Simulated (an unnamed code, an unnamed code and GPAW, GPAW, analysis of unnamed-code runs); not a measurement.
**Do two programs agree on S_N in BN (P6_3mc)? (unnamed code and GPAW)**

How far apart do two plane-wave programs put the levels and formation energies of S_N in BN (P6_3mc)? Both take a cell of 128 host atoms with 1 N taken out and 1 S put in.

Calculated with the unnamed code and GPAW; two programs on one cell.

### Step 1. Starting point

The cell holds 128 atoms: 64 B, 63 N and 1 S. Its edges and angles: a = 12.088 Å, b = 12.088 Å, c = 9.757 Å, α = 126.2°, β = 126.2°, γ = 92.6°. It derives from BN (space group P6_3mc). Nearest the centre at fractional (0.552, 0.385, 0.500): S94 at 0.00 Å, B113 at 1.55 Å, B4 at 1.55 Å, B82 at 1.55 Å, B24 at 1.56 Å, N96 at 2.52 Å, N15 at 2.52 Å, N111 at 2.52 Å.

Known beforehand: the electronic dielectric constant, (4.57, 4.57, 4.73), and the static one, (6.55, 6.55, 7.07), computed on the host (DFPT, PBEsol, on the LDA cell (unnamed code)), and a cell off the functional's own equilibrium shifts the ionic part.

The cell's shortest repeat is 9.8 Å.

### Step 2. The unnamed code: the charge states

Each charge needs its own total energy at its own relaxed structure. The atoms start from small random displacements, which break the symmetry of the ideal sites. A uniform background keeps charged cells neutral.

Method: plane-wave PAW DFT, LDA. One state in full; the table below says how the others differ.

Input file input.yaml:

```yaml
crystal:
  lattice:
    - [-7.5696788106, 4.370356099, 8.3503167952]
    - [7.5696788106, -4.370356099, 8.3503167952]
    - [2.5232262702, 4.370356099, -8.3503167952]
  atoms:
    - { symbol: B, position: [0.1731001414, 0.0885034073, 0.2588304693] }
    - { symbol: B, position: [0.1689473447, 0.3343746657, -0.0026936553] }
    - { symbol: B, position: [0.4196669319, 0.0831261779, -0.0023571651] }
    - { symbol: B, position: [0.415554676, 0.3376581813, 0.2510644943] }
    - { symbol: B, position: [0.2029674619, 0.0365798913, -0.0097150473] }
    - { symbol: B, position: [0.2122435692, 0.2967821813, 0.2530735887] }
    - { symbol: B, position: [0.4562250836, 0.0451469628, 0.251716859] }
    - { symbol: B, position: [0.4617643406, 0.2893972408, 0.0002934821] }
    - { symbol: "N", position: [0.0076509517, 0.1795070453, 0.0018244726] }
    - { symbol: "N", position: [0.010234913, 0.422418024, 0.248687235] }
    - { symbol: "N", position: [0.2609238199, 0.1728103832, 0.2449338724] }
    - { symbol: "N", position: [0.2570414703, 0.4274673121, 0.0013491763] }
    - { symbol: "N", position: [0.0506026521, 0.1298181352, 0.2431432476] }
    - { symbol: "N", position: [0.0576270778, 0.3912211263, 0.0070529977] }
    - { symbol: "N", position: [0.2998363413, 0.1308716925, -0.0014807465] }
    - { symbol: "N", position: [0.306263331, 0.3918120873, 0.2585765036] }
    - { symbol: B, position: [0.1652722951, 0.0867774914, 0.748573005] }
    - { symbol: B, position: [0.169077581, 0.3311673739, 0.5029587642] }
    - { symbol: B, position: [0.41261815, 0.0772883147, 0.4910961435] }
    - { symbol: B, position: [0.4146095619, 0.3282956291, 0.7416595194] }
    - { symbol: B, position: [0.2081738123, 0.0455541005, 0.5057456071] }
    - { symbol: B, position: [0.2146061153, 0.2972982045, 0.7583656845] }
    - { symbol: B, position: [0.4614602827, 0.0397312325, 0.7529392309] }
    - { symbol: B, position: [0.4582886968, 0.2926495588, 0.4953575932] }
    - { symbol: "N", position: [0.0114946484, 0.1806425564, 0.4991668963] }
    - { symbol: "N", position: [0.0056067613, 0.4270793257, 0.7481326411] }
    - { symbol: "N", position: [0.256736369, 0.1710093469, 0.7444077907] }
    - { symbol: "N", position: [0.2585034586, 0.4219133271, 0.4919749836] }
    - { symbol: "N", position: [0.0554934199, 0.1346484744, 0.7485487429] }
    - { symbol: "N", position: [0.0459741649, 0.3832642599, 0.4938432787] }
    - { symbol: "N", position: [0.2977599659, 0.1334820042, 0.4990539323] }
    - { symbol: "N", position: [0.3067918297, 0.3858623962, 0.756285733] }
    - { symbol: B, position: [0.1652616678, 0.5832112821, 0.2535081074] }
    - { symbol: B, position: [0.1624986806, 0.830088221, -0.0094134016] }
    - { symbol: B, position: [0.4219505205, 0.5849500957, 0.0074424055] }
    - { symbol: B, position: [0.4216400839, 0.8387443673, 0.2598773645] }
    - { symbol: B, position: [0.2118279889, 0.5408117619, 0.004817116] }
    - { symbol: B, position: [0.2114296684, 0.791661623, 0.2478321468] }
    - { symbol: B, position: [0.4583851739, 0.5468022549, 0.2524901292] }
    - { symbol: B, position: [0.4648167841, 0.7945255752, 0.0067803486] }
    - { symbol: "N", position: [0.0065242361, 0.6720702104, -0.0096559185] }
    - { symbol: "N", position: [0.0165064079, 0.9326007407, 0.2586440266] }
    - { symbol: "N", position: [0.2566240696, 0.6756391194, 0.2501239613] }
    - { symbol: "N", position: [0.2588222159, 0.9277196818, 0.0039216029] }
    - { symbol: "N", position: [0.0538170205, 0.6413926444, 0.2562583188] }
    - { symbol: "N", position: [0.0503362983, 0.8849736265, 0.0032093305] }
    - { symbol: "N", position: [0.3000260231, 0.6361491504, -0.0054719666] }
    - { symbol: "N", position: [0.3075578349, 0.8860724458, 0.253712728] }
    - { symbol: B, position: [0.1720694793, 0.5848438121, 0.7523629231] }
    - { symbol: B, position: [0.171226811, 0.8352442979, 0.508107953] }
    - { symbol: B, position: [0.4220771241, 0.5838594923, 0.5030000726] }
    - { symbol: B, position: [0.4108954378, 0.82957947, 0.7446494359] }
    - { symbol: B, position: [0.2052777876, 0.5443030737, 0.4990408972] }
    - { symbol: B, position: [0.213853791, 0.7965094778, 0.7547578071] }
    - { symbol: B, position: [0.4583428887, 0.5381892439, 0.7434821483] }
    - { symbol: B, position: [0.4588144107, 0.7900964533, 0.4941701562] }
    - { symbol: "N", position: [0.0080248194, 0.672588223, 0.4912569881] }
    - { symbol: "N", position: [0.0138282277, 0.9259431247, 0.7545425311] }
    - { symbol: "N", position: [0.2629310735, 0.6816509876, 0.7514652078] }
    - { symbol: "N", position: [0.2545602462, 0.9239027162, 0.4912684163] }
    - { symbol: "N", position: [0.0482835432, 0.6290874996, 0.743302059] }
    - { symbol: "N", position: [0.0557012395, 0.8916608396, 0.5085823176] }
    - { symbol: "N", position: [0.3045744299, 0.632891613, 0.4974402249] }
    - { symbol: "N", position: [0.3081333376, 0.8903859727, 0.759397373] }
    - { symbol: B, position: [0.6605269668, 0.0805014759, 0.2436500058] }
    - { symbol: B, position: [0.6609945977, 0.3280903467, -0.0092990615] }
    - { symbol: B, position: [0.9211553456, 0.0834664973, 0.0058385033] }
    - { symbol: B, position: [0.9210493948, 0.3363196513, 0.2512070694] }
    - { symbol: B, position: [0.7147379286, 0.0443155775, 0.0068595498] }
    - { symbol: B, position: [0.7116817963, 0.2972171889, 0.2533572048] }
    - { symbol: B, position: [0.9605193658, 0.0478922112, 0.2550973965] }
    - { symbol: B, position: [0.9572863822, 0.2948986513, -0.0020016715] }
    - { symbol: "N", position: [0.5067619958, 0.1790350641, -0.0019520055] }
    - { symbol: "N", position: [0.5119269088, 0.4237793436, 0.2459758035] }
    - { symbol: "N", position: [0.7570935409, 0.1721550054, 0.2406385371] }
    - { symbol: "N", position: [0.7549906396, 0.4224204611, -0.0097982252] }
    - { symbol: "N", position: [0.5573432449, 0.1372527252, 0.2578196826] }
    - { symbol: "N", position: [0.5468069168, 0.3826647751, -0.0030884317] }
    - { symbol: "N", position: [0.8084990069, 0.1400032622, 0.0074572147] }
    - { symbol: "N", position: [0.7989214119, 0.3879416116, 0.2499090086] }
    - { symbol: B, position: [0.6669966092, 0.0863550833, 0.7478319774] }
    - { symbol: B, position: [0.6618687901, 0.3278433793, 0.4940381103] }
    - { symbol: B, position: [0.919850637, 0.0857390564, 0.508328162] }
    - { symbol: B, position: [0.9157191406, 0.3292597244, 0.7424704494] }
    - { symbol: B, position: [0.7105440736, 0.0394381553, 0.4964663399] }
    - { symbol: B, position: [0.7022867767, 0.2887253928, 0.7420053264] }
    - { symbol: B, position: [0.9541099809, 0.0425488125, 0.7456469849] }
    - { symbol: B, position: [0.9625228436, 0.2910722175, 0.4999112626] }
    - { symbol: "N", position: [0.5048202258, 0.1757409064, 0.493419249] }
    - { symbol: "N", position: [0.5067951045, 0.4255060231, 0.7502920677] }
    - { symbol: "N", position: [0.7645155445, 0.1835735748, 0.7580122765] }
    - { symbol: "N", position: [0.7632848263, 0.4243226951, 0.499093275] }
    - { symbol: "N", position: [0.5489511871, 0.1372968386, 0.7514068033] }
    - { symbol: S, position: [0.5517579673, 0.3898146176, 0.5006168039] }
    - { symbol: "N", position: [0.8060112868, 0.1368497162, 0.4998745918] }
    - { symbol: "N", position: [0.7962580385, 0.3814234685, 0.7448085923] }
    - { symbol: B, position: [0.6690770968, 0.5885509235, 0.2521782663] }
    - { symbol: B, position: [0.6607985238, 0.8315349665, -0.0054465355] }
    - { symbol: B, position: [0.915004696, 0.5775047106, -0.0061329724] }
    - { symbol: B, position: [0.9160754566, 0.8279632479, 0.2453602938] }
    - { symbol: B, position: [0.7026829842, 0.5362048587, -0.0089410168] }
    - { symbol: B, position: [0.7087047687, 0.7930473782, 0.2459807532] }
    - { symbol: B, position: [0.9560916591, 0.5448485607, 0.2487830432] }
    - { symbol: B, position: [0.9630282553, 0.7946523397, 0.0090107717] }
    - { symbol: "N", position: [0.5147463766, 0.6795551649, 0.0010772299] }
    - { symbol: "N", position: [0.5070919968, 0.921312772, 0.2454786359] }
    - { symbol: "N", position: [0.7657263382, 0.68212799, 0.2598775124] }
    - { symbol: "N", position: [0.7580421605, 0.9226428366, -0.0013939523] }
    - { symbol: "N", position: [0.5544488794, 0.6357923723, 0.2472756026] }
    - { symbol: "N", position: [0.5505776411, 0.8890514392, 0.0035480152] }
    - { symbol: "N", position: [0.8080462809, 0.6395251213, 0.0053015161] }
    - { symbol: "N", position: [0.808302571, 0.8903786791, 0.2571556324] }
    - { symbol: B, position: [0.6686858521, 0.5895581154, 0.7556244363] }
    - { symbol: B, position: [0.6660856674, 0.8284458716, 0.497851416] }
    - { symbol: B, position: [0.9135004548, 0.5771165564, 0.4930178292] }
    - { symbol: B, position: [0.9206943302, 0.8368149841, 0.7511911534] }
    - { symbol: B, position: [0.7036179431, 0.5410711844, 0.4983150735] }
    - { symbol: B, position: [0.7123436185, 0.7918267618, 0.7493576372] }
    - { symbol: B, position: [0.9627445802, 0.5449464098, 0.7514896162] }
    - { symbol: B, position: [0.9526816197, 0.7891854205, 0.4917682797] }
    - { symbol: "N", position: [0.5166752535, 0.6823093775, 0.5082868363] }
    - { symbol: "N", position: [0.5058700679, 0.9214217427, 0.7445594414] }
    - { symbol: "N", position: [0.7579072024, 0.6736829146, 0.7412918474] }
    - { symbol: "N", position: [0.761935763, 0.932675747, 0.5069557757] }
    - { symbol: "N", position: [0.5567389894, 0.6411389844, 0.7553744701] }
    - { symbol: "N", position: [0.5513716743, 0.8799210195, 0.4957001404] }
    - { symbol: "N", position: [0.8084229579, 0.6381322089, 0.5066038172] }
    - { symbol: "N", position: [0.8067234755, 0.8847323829, 0.7535961623] }
total_charge: -1
basis:
  ecutwfc: 420
  xc_grid: 2
hamiltonian:
  xc: lda
kpoints:
  mp_grid: { grid: [1, 1, 1], shift: [0.25, 0.25, 0.25] }
scf:
  occupations: { method: fixed }
  max_iter: 100
output:
  forces: true
  eigenvalues: unsolved
  write_density: true
  write_potential: true
  volumetric_format: npy
relax:
  f_tol: 0.02
  max_steps: 70
```

On the command line:

```
$ dft run input.yaml --threads 2 --pin off --max-ram 7536MiB --backend cpu --events-out ev --progress --plain --runs-dir out
```

Numbers of over 12 decimals in the logs are rounded to 6 here.

What it wrote:

```text
[... repeated set-up lines and file paths are left out, and long positions are rounded to six places ...]
settings of this run that can trade accuracy for cost: output.eigenvalues: unsolved. Do not mix this run's numbers with those of runs without the same settings; the input reference describes each key
The last accepted step is kept in <dir> (removed where the run ends without a failure and the disk answers)
Engine: dft, aarch64-unknown-linux-gnu
Pseudopotentials: kind: paw
Pseudopotential: B, paw, valence charge 3, recommended cutoff 420 eV (normal), B.paw
Pseudopotential: N, paw, valence charge 5, recommended cutoff 420 eV (normal), N.paw
Pseudopotential: S, paw, valence charge 6, recommended cutoff 420 eV (normal), S.paw
Functional definition: SPW92
  exchange = slater_x
  correlation = pw_c
Crystal: 128 atoms, lattice volume = 736.658 Å³
[...]
- { symbol: B, position: [0.163671, 0.333383, -0.005019] }
    [... 1 atom left out ...]
    - { symbol: B, position: [0.398448, 0.325576, 0.214692] }
[...]
- { symbol: N, position: [0.296680, 0.130834, -0.010775] }
    - { symbol: N, position: [0.297421, 0.384898, 0.243431] }
[...]
- { symbol: B, position: [0.444039, 0.282122, 0.499840] }
[...]
- { symbol: N, position: [0.551884, 0.132857, 0.247130] }
[...]
- { symbol: B, position: [0.686019, 0.329129, 0.499840] }
    [... 6 atoms left out ...]
    - { symbol: N, position: [0.508172, 0.170903, 0.499847] }
    [... 4 atoms left out ...]
    - { symbol: S, position: [0.546375, 0.383972, 0.499785] }
    [... 1 atom left out ...]
    - { symbol: N, position: [0.804595, 0.385561, 0.752550] }
    [... 16 atoms left out ...]
    - { symbol: B, position: [0.683595, 0.610709, 0.784962] }
    [... 15 atoms left out ...]
settings of this run that can trade accuracy for cost: output.eigenvalues: unsolved. Do not mix this run's numbers with those of runs without the same settings; the input reference describes each key
[key lines of the parts left out:]
SCF converged after 5 iterations
Free energy (F): -34162.461148 eV
Fermi energy:    16.777363 eV
```

Run time: 4.2 min. Hardware: 2 threads of Arm Neoverse V1, shared host; peak memory 1.6 GiB; 8.1 min of CPU time.

The runs, on 2 threads of Arm Neoverse V1, shared host:

| charge | moment held (μB) | k-points | occupations | outcome | force calls | largest force component (eV/Å) | time |
| --- | --- | --- | --- | --- | --- | --- | --- |
| −1 | no spin | one point at (¼, ¼, ¼) | fixed | converged | 9 | 0.017 | 4.2 min |
| +1 | no spin | one point at (¼, ¼, ¼) | fixed | converged | 7 | 0.010 | 3 min |
| 0 | 1 | one point at (¼, ¼, ¼) | fixed | converged | 8 | 0.011 | 7.6 min |

(Part 1 of 2 ends here.)

[Logs are printed without paths, hosts, clocks, repeated set-up lines and the standing remarks that a program may print on its own settings, such as how far it seeks lower states.]

[Hosts, paths, dates, database ids (printed as entryN), source tags and the programs' standing remarks are cut or masked in the printed files.]

[Where a table of states has a column of steps, it counts the stored structures, which are thinned; the runs took as many ionic steps or more.]

[For some hosts the program warned that the k-mesh of the response run may be too coarse for force constants and the static dielectric constant; such warnings are not shown here.]
